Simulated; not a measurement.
# Kick test of a cell of Mg₃ZnS₄

It was reached by relaxing an invented guess, and it needn't be the stable form of this composition.

Method: DFT PBE, scalar-relativistic, plane waves, PAW. Plane waves to 420 eV, a k mesh through Γ of 4×4×4 on the computed 8-atom cell and Gaussian smearing (0.02 eV); no spin polarisation.

The cell below (8 atoms, space group P-43m (No. 215)) is relaxed within its symmetry.

```xyz
8
Lattice="5.6349 0.0000 0.0000 0.0000 5.6349 0.0000 0.0000 0.0000 5.6349" Properties=species:S:1:pos:R:3 pbc="T T T"
Mg    2.8175    0.0000    2.8175
Mg    2.8175    2.8175    0.0000
Mg    0.0000    2.8175    2.8175
Zn    0.0000    0.0000    0.0000
S     1.3755    4.2594    4.2594
S     1.3755    1.3755    1.3755
S     4.2594    4.2594    1.3755
S     4.2594    1.3755    4.2594
```

For the test it was strained at random (σ = 1.5 % a component), the atoms were moved at random (σ = 0.10 Å), and all was relaxed again on a coarse 4×4×4 mesh (in the run’s order of axes) with 0.10 eV smearing, with no symmetry imposed.

Task: Is the structure stable against such a distortion?

Result: It returns, within 1 meV/atom of the unmoved cell on that mesh and with the same symmetry when read at 0.1 Å (R3m at 0.01 Å, so small strains and shifts remain). So it is stable against the distortions that fit this cell and that this random move excites. Modes that don't fit the cell aren't tested.

Wall-clock times with 8 atoms in the input, where recorded: PBE single point, 3.6 s; PBE cell relaxation (2 runs), 15 to 59 s each. They ran on one thread of Intel Xeon 6975P-C (Granite Rapids). Launch command: `dft run input.yaml --threads 1 --pin off --max-ram 2560MiB --backend cpu --events-out ev --progress --plain --runs-dir out`. Each time covers all that its run computed. The hosts were shared with other jobs. The program was a development build.
